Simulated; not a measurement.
A simulated pattern of a form of Zr2H. Kinematic powder pattern with Cu Kα radiation (1.5418 Å), neutral-atom form factors and the Lorentz–polarisation factor, no thermal motion; peaks from 8° to 90° over 1 % of the strongest.

| 2θ (°) | d (Å) | I (%) |
| --- | --- | --- |
| 33.38 | 2.684 | 100 |
| 38.74 | 2.324 | 49 |
| 55.95 | 1.644 | 33 |
| 66.74 | 1.402 | 38 |
| 70.12 | 1.342 | 11 |
| 83.11 | 1.162 | 5.1 |

The cell is a computed one, relaxed with DFT PBE, scalar-relativistic, plane waves, PAW, from a structure search; it needn't be the ground state.

Question: Give the space group, the cell and the sites.

Answer: Space group Pn-3m (No. 224), cubic, a = 4.649 Å. Zr is surrounded by 2 H at 2.01 Å and 12 Zr at 3.29 Å; around H lie 4 Zr at 2.01 Å.

```cif
data_structure
_symmetry_space_group_name_H-M 'Pn-3m:1'
_symmetry_Int_Tables_number 224
_cell_length_a 4.6487
_cell_length_b 4.6487
_cell_length_c 4.6487
_cell_angle_alpha 90.000
_cell_angle_beta 90.000
_cell_angle_gamma 90.000
_cell_volume 100.46
loop_
_atom_site_label
_atom_site_type_symbol
_atom_site_symmetry_multiplicity
_atom_site_Wyckoff_symbol
_atom_site_fract_x
_atom_site_fract_y
_atom_site_fract_z
_atom_site_occupancy
Zr1 Zr 4 c 0.75000 0.25000 0.25000 1
H1 H 2 a 0.50000 0.50000 0.50000 1
```

This is the computed cell; others can give like lines, and the light atoms scatter too little for the pattern to fix their sites.

Timing: one of the runs behind this, the PBE cell relaxation (6 atoms in its input), took 13 s of wall time on one thread of Intel Xeon 6975P-C (Granite Rapids), with a peak memory of 0.46 GiB. The command was `dft run input.yaml --threads 1 --pin off --max-ram 2560MiB --backend cpu --events-out ev --progress --plain --runs-dir out`. The host was shared, so the time is rough. The program was a development build.
